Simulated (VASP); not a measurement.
# Si8H in VASP: relaxation of the atoms with LDA

Aim: the relaxation of the atoms of Si8H with LDA.

Program: VASP 6.6.1. These are calculated values, not measurements. Logs are shortened: lines on timing, memory, paths and dates and some standing lists are left out, and cuts for length are marked.

### 1 Starting point

The cell holds a slab with vacuum, 9 atoms: a = 3.821 Å, b = 3.821 Å, c = 30.287 Å, α = 90.00°, β = 90.00°, γ = 120.00°.

The cell was built by a generator and needn't be a form met in nature.

### 2 Relaxation of the atoms, LDA

Contents of INCAR:

```
SYSTEM = Si8H
  PREC = Accurate
  ENCUT = 520
  EDIFF = 1E-6
  ISMEAR = 0
  SIGMA = 0.05
  LREAL = .FALSE.
  LASPH = .TRUE.
  NELM = 120
  ALGO = Fast
  ISIF = 2
  LWAVE = .FALSE.
  LCHARG = .FALSE.
  LDIPOL = .TRUE.
  IDIPOL = 3
  DIPOL = 0.5 0.5 0.501
  IBRION = 2
  NSW = 90
  EDIFFG = -0.02
  KPAR = 2
```

Contents of KPOINTS:

```
regular mesh
0
G
  10 10 1
  0 0 0
```

Contents of POSCAR:

```
Si8H
1.0
    3.8205120900      0.0000000000      0.0000000000
   -1.9102560000      3.3086605700      0.0000000000
    0.0000000000      0.0000000000     30.2871184600
Si H
8 1
Direct
    0.0000000000      0.0000000000      0.3573962800
    0.6666670000      0.3333330000      0.3831452600
    0.6666670000      0.3333330000      0.4603922000
    0.3333330000      0.6666670000      0.4861411700
    0.3333330000      0.6666670000      0.5633881100
    0.0000000000      0.0000000000      0.5891370900
    0.0000000000      0.0000000000      0.6663807500
    0.6666670000      0.3333330000      0.6921297300
    0.0000000000      0.0000000000      0.3078702700
```

Potentials or basis: VASP PAW LDA potentials, release 64 (Si, H).

Run with:

```bash
cat potpaw_LDA.64/Si/POTCAR potpaw_LDA.64/H/POTCAR > POTCAR
mpirun -np 2 vasp_std > vasp.out
```

OUTCAR:

```text
SYSTEM = Si8H
   PREC = Accurate
   ENCUT = 520
   EDIFF = 1E-6
   ISMEAR = 0
   LREAL = .FALSE.
   LASPH = .TRUE.
   NELM = 120
   ISIF = 2
   IBRION = 2
   NSW = 90
   EDIFFG = -0.02

 ion  position               nearest neighbor table
   1  0.000  0.000  0.357-   9 1.50   2 2.34   2 2.34   2 2.34
   2  0.667  0.333  0.383-   1 2.34   1 2.34   1 2.34   3 2.34
   3  0.667  0.333  0.460-   4 2.34   4 2.34   4 2.34   2 2.34
   4  0.333  0.667  0.486-   3 2.34   3 2.34   3 2.34   5 2.34
   5  0.333  0.667  0.563-   6 2.34   6 2.34   6 2.34   4 2.34
   6  0.000  0.000  0.589-   7 2.34   5 2.34   5 2.34   5 2.34
   7  0.000  0.000  0.666-   6 2.34   8 2.34   8 2.34   8 2.34
   8  0.667  0.333  0.692-   7 2.34   7 2.34   7 2.34
   9  0.000  0.000  0.308-   1 1.50

  LATTYP: Found a hexagonal cell.
 ALAT       =     3.8205120900
 C/A-ratio  =     7.9275023208

  Lattice vectors:

 A1 = (   3.8205120900,   0.0000000000,   0.0000000000)
 A2 = (  -1.9102560000,   3.3086605700,   0.0000000000)
 A3 = (   0.0000000000,   0.0000000000,  30.2871184600)

Analysis of symmetry for initial positions (statically):
=====================================================================
 Subroutine PRICEL returns:
 Original cell was already a primitive cell.

 Routine SETGRP: Setting up the symmetry group for a
 hexagonal supercell.

 Subroutine GETGRP returns: Found  6 space group operations
 (whereof  6 operations were pure point group operations)
 out of a pool of 24 trial point group operations.

The static configuration has the point symmetry C_3v.

Analysis of symmetry for dynamics (positions and initial velocities):
=====================================================================
 Subroutine PRICEL returns:
 Original cell was already a primitive cell.

 Routine SETGRP: Setting up the symmetry group for a
 hexagonal supercell.

 Subroutine GETGRP returns: Found  6 space group operations
 (whereof  6 operations were pure point group operations)
 out of a pool of 24 trial point group operations.

The dynamic configuration has the point symmetry C_3v.

 Subroutine INISYM returns: Found  6 space group operations
 (whereof  6 operations are pure point group operations),
 and found     1 'primitive' translations

----------------------------------------------------------------------------------------

                                     Primitive cell

  volume of cell :     382.8527

  direct lattice vectors                    reciprocal lattice vectors
     3.820512090  0.000000000  0.000000000     0.261745016  0.151118550  0.000000000
    -1.910256000  3.308660570  0.000000000     0.000000000  0.302237107  0.000000000
     0.000000000  0.000000000 30.287118460     0.000000000  0.000000000  0.033017337

  length of vectors
     3.820512090  3.820512106 30.287118460     0.302237109  0.302237107  0.033017337

  position of ions in fractional coordinates (direct lattice)
     0.000000000  0.000000000  0.357396280
     0.666667000  0.333333000  0.383145260
     0.666667000  0.333333000  0.460392200
     0.333333000  0.666667000  0.486141170
     0.333333000  0.666667000  0.563388110
     0.000000000  0.000000000  0.589137090
     0.000000000  0.000000000  0.666380750
     0.666667000  0.333333000  0.692129730
     0.000000000  0.000000000  0.307870270

  ion indices of the primitive-cell ions
   primitive index   ion index
                 1           1
                 2           2
                 3           3
                 4           4
                 5           5
                 6           6
                 7           7
                 8           8
                 9           9

----------------------------------------------------------------------------------------

 KPOINTS: regular mesh

Automatic generation of k-mesh.
 Grid dimensions read from file:
 generate k-points for:   10   10    1

 Generating k-lattice:

  Cartesian coordinates                     Fractional coordinates (reciprocal lattice)
     0.026174502  0.015111855  0.000000000     0.100000000  0.000000000  0.000000000
     0.000000000  0.030223711  0.000000000     0.000000000  0.100000000  0.000000000
     0.000000000  0.000000000  0.033017337     0.000000000  0.000000000  1.000000000

  Length of vectors
     0.030223711  0.030223711  0.033017337

  Shift w.r.t. Gamma in fractional coordinates (k-lattice)
     0.000000000  0.000000000  0.000000000

 Subroutine IBZKPT returns following result:
 ===========================================

 Found     14 irreducible k-points:

 Following reciprocal coordinates:
            Coordinates               Weight
  0.000000  0.000000  0.000000      1.000000
  0.100000 -0.000000  0.000000      6.000000
  0.200000 -0.000000  0.000000      6.000000
  0.300000 -0.000000  0.000000      6.000000
  0.400000 -0.000000  0.000000      6.000000
  0.500000 -0.000000  0.000000      3.000000
  0.100000  0.100000  0.000000      6.000000
  0.200000  0.100000  0.000000     12.000000
  0.300000  0.100000  0.000000     12.000000
  0.400000  0.100000  0.000000     12.000000
  0.200000  0.200000  0.000000      6.000000
  0.300000  0.200000  0.000000     12.000000
  0.400000  0.200000  0.000000      6.000000
  0.300000  0.300000  0.000000      6.000000
   k-points           NKPTS =     14   k-points in BZ     NKDIM =     14   number of bands    NBANDS=     21
   number of dos      NEDOS =    301   number of ions     NIONS =      9
   total plane-waves  NPLWV = 188160
   dimension x,y,z NGX =    28 NGY =   28 NGZ =  240
   dimension x,y,z NGXF=    56 NGYF=   56 NGZF=  480
   ions per type =               8   1
   NGX,Y,Z   is equivalent  to a cutoff of  12.18, 12.18, 13.17 a.u.
   NGXF,Y,Z  is equivalent  to a cutoff of  24.37, 24.37, 26.35 a.u.
 SYSTEM =  Si8H
   PREC   = accura    normal or accurate (medium, high low for compatibility)
   ISTART =      0    job   : 0-new  1-cont  2-samecut
   ICHARG =      2    charge: 1-file 2-atom 10-const
   ISPIN  =      1    spin polarized calculation?
   LNONCOLLINEAR =      F non collinear calculations
   LSORBIT =      F    spin-orbit coupling
   LASPH  =      T    aspherical Exc in radial PAW
   ENCUT  =  520.0 eV  38.22 Ry    6.18 a.u.   7.10  7.10 56.31*2*pi/ulx,y,z
   NELM   =    120;   NELMIN=  2; NELMDL= -5     # of ELM steps
   EDIFF  = 0.1E-05   stopping-criterion for ELM
   LREAL  =      F    real-space projection
   EDIFFG = -.2E-01   stopping-criterion for IOM
   NSW    =     90    number of steps for IOM
   IBRION =      2    ionic relax: 0-MD 1-quasi-New 2-CG
   NFREE  =      1    steps in history (QN), initial steepest desc. (CG)
   ISIF   =      2    stress and relaxation
   ISYM   =      2    0-nonsym 1-usesym 2-fastsym
   POTIM  = 0.5000    time-step for ionic-motion
   TEBEG  =    0.0;   TEEND  =   0.0 temperature during run
   PSTRESS=    0.0 pullay stress
   NELECT =      33.0000    total number of electrons
   NUPDOWN=      -1.0000    fix difference up-down
   EMIN   =  10.00;   EMAX   =-10.00  energy-range for DOS
   EFERMI =   0.00;   METHOD = LEGACY
   ISMEAR =     0;   SIGMA  =   0.05  broadening in eV -4-tet -1-fermi 0-gaus
   EFERMI_NEDOS =   21; number of points for ismear=-14 and -15
   IALGO  =     68    algorithm
   IMIX   =      4    mixing-type and parameters
     AMIX     =   0.40;   BMIX     =  1.00
     AMIX_MAG =   1.60;   BMIX_MAG =  1.00
  volume/ion in A,a.u.               =      42.54       287.07
  Fermi-wavevector in a.u.,A,eV,Ry     =   0.723162  1.366578  7.115346  0.522963
  Thomas-Fermi vector in A             =   1.813308
   LORBIT       =      0    0 simple, 1 ext, 2 COOP (PROOUT), +10 PAW based schemes
   GGA     = CA    functional components
   LHFCALC =     F    Hartree Fock is set to
   AEXX    =    0.0000 exact exchange contribution
   IVDW    =     0    specifies the selected vdW correction
   LEPSILON=     F    determine dielectric tensor
   LRPA    =     F    only Hartree local field effects (RPA)
 conjugate gradient relaxation of ions
 non-spin polarized calculation
 RMM-DIIS sequential band-by-band and
 Gauss-broadening in eV      SIGMA  =   0.05
  energy-cutoff  :      520.00
  volume of cell :      382.85
 maximum number of plane-waves:     10371
   NGX = 15   NGY = 15   NGZ =113

 dipolmoment           0.000000      0.000000     -0.048997 electrons x Angstroem

--------------------------------------- Ionic step        1  -------------------------------------------

 number of electron      33.0000000 magnetization

 Free energy of the ion-electron system (eV)
  ---------------------------------------------------
  ext. energy  EPLUGINS =         0.00000000
  ---------------------------------------------------
  free energy    TOTEN  =       -49.49422635 eV

  energy without entropy =      -49.48725927  energy(sigma->0) =      -49.49074281

------------------------ aborting loop because EDIFF is reached ----------------------------------------

  FORCE on cell =-STRESS in cart. coord.  units (eV):
  Direction    XX          YY          ZZ          XY          YZ          ZX
  --------------------------------------------------------------------------------------
  -------------------------------------------------------------------------------------
  Total       -0.4769600     -0.4769600     -0.7875048     -0.0000000      0.0000000      0.0000000
  in kB       -1.9960012     -1.9960012     -3.2955815     -0.0000000      0.0000000      0.0000000
  external PRESSURE =      -2.4291946 kB  Pullay stress =       0.0000000 kB
[... 110 lines left out ...]
  FREE ENERGIE OF THE ION-ELECTRON SYSTEM (eV)
  ---------------------------------------------------
  free  energy   TOTEN  =       -49.5406521567 eV

  energy  without entropy=      -49.5347148034  energy(sigma->0) =      -49.53768348

 vacuum level on the upper side and lower side of the slab       (xc-potential included)         0.053        -0.176

[... ionic steps 4 to 15 ...]

--------------------------------------- Ionic step       16  -------------------------------------------

 number of electron      33.0000000 magnetization

------------------------ aborting loop because EDIFF is reached ----------------------------------------

  FORCE on cell =-STRESS in cart. coord.  units (eV):
  Direction    XX          YY          ZZ          XY          YZ          ZX
  --------------------------------------------------------------------------------------
  -------------------------------------------------------------------------------------
  Total        0.5745906      0.5745906     -0.1316168      0.0000000     -0.0000000      0.0000000
  in kB        2.4045694      2.4045695     -0.5507954      0.0000000     -0.0000000      0.0000000
  external PRESSURE =       1.4194478 kB  Pullay stress =       0.0000000 kB
[... 71 lines left out ...]
  energy  without entropy=      -49.5567955411  energy(sigma->0) =      -49.55926224

--------------------------------------- Ionic step       18  -------------------------------------------

 number of electron      32.9999999 magnetization

 dipolmoment           0.000000      0.000000      0.016995 electrons x Angstroem

 Free energy of the ion-electron system (eV)
  ---------------------------------------------------
  ext. energy  EPLUGINS =         0.00000000
  ---------------------------------------------------
  free energy    TOTEN  =       -49.56187510 eV

  energy without entropy =      -49.55693989  energy(sigma->0) =      -49.55940750

 E-fermi :  -0.1750     XC(G=0):  -4.5425

 val. band max:       -0.1753887562   @ k =   0.3000  -0.0000   0.0000
 cond. band min:      -0.1463880376   @ k =   0.3000   0.1000   0.0000
 fundamental gap:      0.0290007185
 Fermi energy:        -0.1750060797

 k-point     1 :       0.0000    0.0000    0.0000
  band No.  band energies     occupation
      1     -12.2968      2.00000
      2     -11.8586      2.00000
      3     -11.1440      2.00000
      4     -10.3700      2.00000
      5      -7.0048      2.00000
      6      -5.6959      2.00000
[... 325 lines left out ...]
     20       2.3311      0.00000
     21       3.2545      0.00000

------------------------ aborting loop because EDIFF is reached ----------------------------------------

 vacuum level on the upper side and lower side of the slab       (xc-potential included)        -0.012        -0.256

  FORCE on cell =-STRESS in cart. coord.  units (eV):
  Direction    XX          YY          ZZ          XY          YZ          ZX
  --------------------------------------------------------------------------------------
  -------------------------------------------------------------------------------------
  Total        0.6088759      0.6088759     -0.0146850      0.0000000      0.0000000      0.0000000
  in kB        2.5480482      2.5480482     -0.0614545      0.0000000      0.0000000      0.0000000
  external PRESSURE =       1.6782139 kB  Pullay stress =       0.0000000 kB

 VOLUME and BASIS-vectors are now :
 -----------------------------------------------------------------------------
  energy-cutoff  :      520.00
  volume of cell :      382.85
      direct lattice vectors                 reciprocal lattice vectors
     3.820512090  0.000000000  0.000000000     0.261745016  0.151118550  0.000000000
    -1.910256000  3.308660570  0.000000000     0.000000000  0.302237107  0.000000000
     0.000000000  0.000000000 30.287118460     0.000000000  0.000000000  0.033017337
[... 15 lines left out ...]
  FREE ENERGIE OF THE ION-ELECTRON SYSTEM (eV)
  ---------------------------------------------------
  free  energy   TOTEN  =       -49.5618751023 eV

  energy  without entropy=      -49.5569398882  energy(sigma->0) =      -49.55940750

 reached required accuracy - stopping structural energy minimisation

 vacuum level on the upper side and lower side of the slab         4.453         4.205
```

Run time: 5.7 min. Hardware: 2 MPI ranks of AMD EPYC 9R45 (Zen 5), shared host; peak memory 0.37 GiB.

Results:

```yaml
Free_energy: -49.5619 eV
Energy_gained_by_relaxing: 7.5 meV/atom
Ionic_steps: 18
Largest_force_after_relaxing: 0.005 eV/Å
Band_gap_on_the_k_mesh: none (metal or under the smearing width)
```

Forces on the atoms (eV/Å):
```
Si   0.000  0.000  0.000
Si   0.000  0.000  0.003
Si   0.000  0.000 -0.003
Si   0.000  0.000 -0.003
Si   0.000  0.000  0.005
Si   0.000  0.000 -0.003
Si   0.000  0.000 -0.002
Si   0.000  0.000  0.004
H    0.000  0.000 -0.001
```

The path:
```
step  energy change (eV)  largest force (eV/Å)  pressure (GPa)
   1              0.0000                0.7990           -0.24
   2             -0.0429                0.4226           -0.20
   3             -0.0464                0.3234           -0.19
   4             -0.0575                0.1850           -0.10
   5             -0.0576                0.2366           -0.09
   6             -0.0627                0.0912           -0.06
   7             -0.0629                0.0996           -0.05
   8             -0.0642                0.0678           -0.03
   9             -0.0647                0.0927            0.00
  10             -0.0658                0.0519            0.02
  11             -0.0661                0.0748            0.04
  12             -0.0667                0.0466            0.07
  13             -0.0668                0.0573            0.08
  14             -0.0672                0.0780            0.12
  15             -0.0672                0.0765            0.11
  16             -0.0675                0.0417            0.14
  17             -0.0675                0.0439            0.14
  18             -0.0676                0.0054            0.17
```

Final structure:
```yaml
crystal:
  lattice:
    - [3.82051, 0.00000, 0.00000]
    - [-1.91026, 3.30866, 0.00000]
    - [0.00000, 0.00000, 30.28712]
  atoms:
    - { symbol: Si, position: [0.00000, 0.00000, 0.35877] }
    - { symbol: Si, position: [0.66667, 0.33333, 0.38365] }
    - { symbol: Si, position: [0.66667, 0.33333, 0.46080] }
    - { symbol: Si, position: [0.33333, 0.66667, 0.48651] }
    - { symbol: Si, position: [0.33333, 0.66667, 0.56396] }
    - { symbol: Si, position: [0.00000, 0.00000, 0.58918] }
    - { symbol: Si, position: [0.00000, 0.00000, 0.66700] }
    - { symbol: Si, position: [0.66667, 0.33333, 0.68706] }
    - { symbol: H, position: [0.00000, 0.00000, 0.30905] }
```

Levels at points of the mesh, in eV from the Fermi level:
```
           k point  band 12  band 13  band 14  band 15  band 16  band 17  band 18  band 19  band 20  band 21
(0.00, 0.00, 0.00)    -1.12    -0.73    -0.73    -0.35    -0.35     0.41     1.37     1.67     2.06     2.64
(0.50, 0.00, 0.00)    -2.99    -2.65    -2.21    -2.11    -1.60    -0.22     0.53     0.92     1.28     1.61
```
